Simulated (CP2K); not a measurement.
The system is GeSe.

```xyz
2
Lattice="4.4885 0.0000 0.0000 2.2442 3.8871 0.0000 2.2442 1.2957 3.6648" Properties=species:S:1:pos:R:3 pbc="T T T"
Ge    0.0000    0.0000    0.0000
Se    6.7327    3.8871    2.7486
```

The cell was built by a generator and needn't be a form met in nature.

| Property | Result |
| --- | --- |
| Program | CP2K 2026.2 |
| Task | single point |
| Functional | PBE |
| Potentials or basis | POTENTIAL_UZH Ge GTH-PBE-q4, Se GTH-PBE-q6; TZVP-MOLOPT-PBE-GTH basis |
| Density cutoff | 6123 eV |
| k mesh | 7 × 7 × 7 |
| Occupations | fermi-dirac, width 0.05 eV |
| Spin | no spin polarisation |

On this cell: pressure -0.1 GPa; largest force zero by symmetry; band gap on the k mesh 0.20 eV, indirect (least direct gap 0.86 eV).

The same run follows on a disturbed copy (atoms moved at random, drawn with an rms of 0.05 Å):

```
Ge Se
1.0
     4.48847    0.00000    0.00000
     2.24424    3.88713    0.00000
     2.24424    1.29571    3.66482
Ge Se
1 1
Cartesian
  0.0254 0.0225 0.0065
  6.7271 3.8458 2.7605
```

What does the disturbed cell give?

The energy moves by +3.2 meV/atom; pressure 0.0 GPa; largest force 0.183 eV/Å; band gap on the k mesh 0.14 eV, indirect (least direct gap 0.86 eV).

Forces on the atoms (eV/Å):
```
Ge  -0.073 -0.167  0.019
Se   0.073  0.167 -0.019
```

Stress tensor (GPa, compression positive):
```
-0.46 -0.23 -0.16
-0.23  0.44 -0.32
-0.16 -0.32 -0.08
```

Caveats: an odd mesh through Γ misses points on the zone boundary, where band edges often lie; the basis of atomic orbitals isn't converged, which shifts pressures, moduli and gaps.

Time and hardware: of two timed runs behind this (PBE single point; inputs of 2 atoms), the shorter needed 9.9 s of wall time and the longer 14 s, on one thread of Arm Neoverse V2. Launch command: `OMP_NUM_THREADS=1 cp2k.psmp -i gese_scf.inp -o gese_scf.out`. The hosts were shared with other jobs, which can slow a run.
